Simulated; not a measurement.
An input:

```yaml
crystal:
  lattice:
    - [-1.7379403969, 1.7379403969, 1.7379403969]
    - [1.7379403969, -1.7379403969, 1.7379403969]
    - [1.7379403969, 1.7379403969, -1.7379403969]
  atoms:
    - { symbol: Li, position: [0.0, 0.0, 0.0] }
hamiltonian:
  xc: r2scan
  pseudopotentials:
    kind: paw
    paw:
      Li: "pseudopotentials/Li.paw"
basis:
  ecutwfc: 500
  fft_grid_basis: typed
kpoints:
  mp_grid: { grid: [8, 8, 8], shift: [0, 0, 0] }
magnetization:
  spin_polarized: false
scf:
  occupations: { method: fermi_dirac, width: 0.1 }
  lower_state_search: "off"
output:
  stress: true
```

Output

```
Engine: dft, aarch64-unknown-linux-gnu
Pseudopotentials: kind: paw
Pseudopotential: Li, paw, valence charge 3, recommended cutoff 500 eV (meta_gga) 
Functional definition: r2SCAN
  parameter k0 = 0.174
  parameter k1 = 0.065
  parameter a1 = 4.9479
  exchange = r2scan_x(k0 = k0, k1 = k1, a1 = a1)
  correlation = r2scan_c
Crystal: 1 atoms, lattice volume = 20.997 Å³
Basis set: ecut = 500 eV, 555 PW (Γ), exchange–correlation on 96×96×96 points (64 copies of the dense FFT grid, shifted against one another)
Bands: 6, of which v1, the nominal top of the filled ones, is band 2 counted from 1 (1 counted from 0)
Symmetry: 48 space group operations
Space group: Im-3m (ITA 229), of the structure as read, at distance tolerance 2.8e-5 Å
k-points: 29 of 512
Non-local potential: Li, projectors of the file, l = 0: 3, l = 1: 2, l = 2: 1
PAW form: soft (Blöchl's): semilocal exchange-correlation on the pseudo side does not see the compensation charge
PAW one-centre angular grid: Li, 302 points (default); XC on 327 of its mesh's 2665 points in the sphere
Initial density: superposition of atomic densities (neutral atoms: chi_scale 0, normalization atom), corrected by the library's trained network
Initial wavefunctions: pseudopotential atomic-orbital guess
Functional: x = r2scan, c = r2scan; τ floored in thin density (d = 2e-4 eV/Å³)
SCF iter   1: F=-205.132784 eV  HF=-205.133338 eV  |F-HF|=5.54e-4  |Δ(HF+E_count)|=         —  Δρ=2.21e-3  dr2=2.97e-4  dr2_τ=3.19e-4  ethr=1.77e-3  ⟨swp⟩=5.1  Hψ=1429  notcnv=0
SCF iter   2: F=-205.133068 eV  HF=-205.133072 eV  |F-HF|=4.39e-6  |Δ(HF+E_count)|=   2.66e-4  Δρ=1.03e-3  dr2=7.48e-5  dr2_τ=6.48e-6  ethr=9.90e-6  ⟨swp⟩=2.0  Hψ=577  notcnv=0  defer=3
SCF iter   3: F=-205.133082 eV  HF=-205.133079 eV  |F-HF|=2.55e-6  |Δ(HF+E_count)|=   6.89e-6  Δρ=5.30e-5  dr2=3.11e-7  dr2_τ=1.60e-7  ethr=2.49e-6  ⟨swp⟩=2.0  Hψ=215  notcnv=0  defer=3
iter 4 did not close the SCF: its close was put off for the readings that it lacked (scf_convergence_deferred on its scf_iter line)
SCF iter   4: F=-205.133082 eV  HF=-205.133082 eV  |F-HF|=1.37e-9  |Δ(HF+E_count)|=   2.81e-6  Δρ=1.23e-5  dr2=8.09e-9  dr2_τ=1.62e-9  ethr=1.04e-8  ⟨swp⟩=2.0  Hψ=219  notcnv=0  defer=3
iter 5 did not close the SCF: its close was put off for the readings that it lacked (scf_convergence_deferred on its scf_iter line)
SCF iter   5: F=-205.133082 eV  HF=-205.133082 eV  |F-HF|=1.47e-9  |Δ(HF+E_count)|=   4.53e-9  Δρ=1.58e-6  dr2=1.55e-10  dr2_τ=2.14e-11  ethr=2.70e-10  ⟨swp⟩=2.1  Hψ=219  notcnv=0  defer=3
SCF iter   6: F=-205.133082 eV  HF=-205.133082 eV  |F-HF|=1.02e-11  |Δ(HF+E_count)|=   1.30e-9  Δρ=2.94e-7  dr2=5.62e-12  dr2_τ=2.83e-13  ethr=5.16e-12  ⟨swp⟩=1.0  Hψ=477  notcnv=0
SCF 1 converged in 6 iterations: F = -205.133082 eV  dr2 = 5.62e-12
SCF converged after 6 iterations
Free energy (F): -205.133082 eV
Harris-Foulkes:  -205.133082 eV  (|F-HF|=1.02e-11)
Internal energy: -205.112688 eV  (E = F + TS)
E sigma→0 (E₀):  -205.122885 eV
Entropy (-TS):   -0.020394 eV (-20.394 meV/atom)
Fermi energy:    0.987060 eV
--- Per-component energies (eV) ---
  E_band       = -94.886443
  E_kinetic    = 21.145962
  E_local      = -133.328254  (includes V_loc(G=0)·N_el)
  E_nonlocal   = -33.329021
  E_hartree    = 39.647299
  E_xc         = -9.587811
  E_vxc        = -13.663924  (∫ρ·V_xc dr)
  E_paw        = -21.817091  (= ΣΔE_a)
  E_vpaw       = -15.835353  (= ΣTr[D̂ρ^β])
  E_aug_tail   = -0.000098  (compensation charges beyond the density's cutoff)
  E_vtau       = 0.829625  (kinetic-family band-sum trace: ∫τ·v_τ [+ j·A + Jᵃ·Aᵃ] dr)
  E_ewald      = -67.843673
  E_smearing   = -0.020394  (= −TS)
  E_closure    = 0.000000  (closes the sum)
  Σ components = -205.133082   (vs F -205.133082, Δ=0.00e0)
--- Stress (GPa, compression-positive) ---
        0.052869      -0.000000      -0.000000
        0.000000       0.052869       0.000000
        0.000000       0.000000       0.052869
  P = ⅓ Tr σ = 0.0529 GPa (0.529 kbar)
```

Launched by

```sh
dft run input.yaml --threads 2 --pin off --max-ram 5120MiB --backend cpu --events-out ev --progress --plain --runs-dir out
```

On 2 threads of Arm Neoverse V1 (shared host) this took about 0.61 s of wall time and 1.1 s of CPU time, with 0.25 GiB at the peak.
